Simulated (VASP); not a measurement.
# AlN: band structure

AlN, F-43m (no. 216), 2 atoms in the cell. SCAN; PAW potentials Al, N (PBE set).

What the run is for: bands; k points a path segment: 32; Route: KPOINTS_OPT.

## Input

INCAR:
```
SYSTEM = AlN
METAGGA = SCAN
ISMEAR = 0
SIGMA = 0.03
LWAVE = .False.
LCHARG = .False.
NBANDS = 26
PREC = Accurate
LASPH = .True.
LREAL = .False.
ALGO = Normal
EDIFF = 1E-7
NELM = 120
GGA_COMPAT = .False.
ENCUT = 640
EFERMI = MIDGAP
LMIXTAU = .True.
```

KPOINTS:
```
Automatic mesh
0
Gamma
  11 11 11
  0 0 0
```

KPOINTS_OPT:
```
path GXWKGLUWLK,UX
32
line-mode
reciprocal
 0.0000000000  0.0000000000  0.0000000000  G
 0.5000000000  0.0000000000  0.5000000000  X

 0.5000000000  0.0000000000  0.5000000000  X
 0.5000000000  0.2500000000  0.7500000000  W

 0.5000000000  0.2500000000  0.7500000000  W
 0.3750000000  0.3750000000  0.7500000000  K

 0.3750000000  0.3750000000  0.7500000000  K
 0.0000000000  0.0000000000  0.0000000000  G

 0.0000000000  0.0000000000  0.0000000000  G
 0.5000000000  0.5000000000  0.5000000000  L

 0.5000000000  0.5000000000  0.5000000000  L
 0.6250000000  0.2500000000  0.6250000000  U

 0.6250000000  0.2500000000  0.6250000000  U
 0.5000000000  0.2500000000  0.7500000000  W

 0.5000000000  0.2500000000  0.7500000000  W
 0.5000000000  0.5000000000  0.5000000000  L

 0.5000000000  0.5000000000  0.5000000000  L
 0.3750000000  0.3750000000  0.7500000000  K

 0.6250000000  0.2500000000  0.6250000000  U
 0.5000000000  0.0000000000  0.5000000000  X
```

POSCAR:
```
AlN
1.0
    0.0000000000      2.1839935596      2.1839935596
    2.1839935596      0.0000000000      2.1839935596
    2.1839935596      2.1839935596      0.0000000000
Al N
1 1
Direct
    0.0000000000      0.0000000000      0.0000000000
    0.2500000000      0.2500000000      0.2500000000
```

Commands:
```
cat potpaw_PBE.64/Al/POTCAR potpaw_PBE.64/N/POTCAR > POTCAR
mpirun -np 1 vasp_std > vasp.out
```

## Result

- Smallest gap over path and mesh (eV): 3.927
- Fermi level (eV): 7.703

Limits: SCAN gaps are mostly well below measured ones.

VASP 6.6.1 took 340 s on 1 core (Intel Xeon 6975P-C (Granite Rapids)), a shared host.
